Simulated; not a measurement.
## Structures of Ba3V: which is lowest?

Plane-wave DFT with scalar-relativistic PAW potentials, cutoff 420 eV, Γ-centred meshes chosen by cell and gap, Gaussian smearing with energies taken to zero width. Every cell was relaxed (cell and atoms) in a run of its own, within the symmetry of its start. Functional: PBE.

Relaxed structures (starts from databases or built by putting these elements on another compound's sites):
A. Pm-3n, 8 atoms in the computed cell, a = 7.171 Å; sites (symmetry × multiplicity) Ba -4m.2 × 6, V m-3. × 2; start: built
B. Pm-3m, 4 atoms in the computed cell, a = 5.691 Å; sites (symmetry × multiplicity) Ba 4/mm.m × 3, V m-3m × 1; start: built

**Question.** Rank them by energy. Could pressure change the order?

**Answer.**
| structure | group | E − E(lowest) (meV/atom) | V (Å³/atom) | gap on mesh (eV) |
| --- | --- | --- | --- | --- |
| B | Pm-3m | 0.0 | 46.09 | 0.00 |
| A | Pm-3n | 19.4 | 46.09 | 0.00 |

B is lowest, 19 meV/atom under A. The two lowest differ in volume by under 3 %, too little for a first-order estimate of what pressure does to that pair (other pairs aren't weighed here); with rigid cells even 3 % in favour of the higher one would need about 2 GPa. Other structures may lie lower than all of these, and vibrations aren't counted.

Spin-orbit coupling is left out, which matters for the bands of heavy elements. Magnetic cells started from one order each; another order can shift an energy by tens of meV per atom.

Timing: of two timed runs behind this (PBE cell relaxation; inputs of 4 to 8 atoms), the shorter needed 3.4 min of wall time and the longer 5.4 min, on one thread of Arm Neoverse N1 or Arm Neoverse V2. Launch command: `dft run input.yaml --threads 1 --pin off --max-ram 2560MiB --backend cpu --events-out ev --progress --plain --runs-dir out`. The hosts were shared with other jobs. The program was a development build.
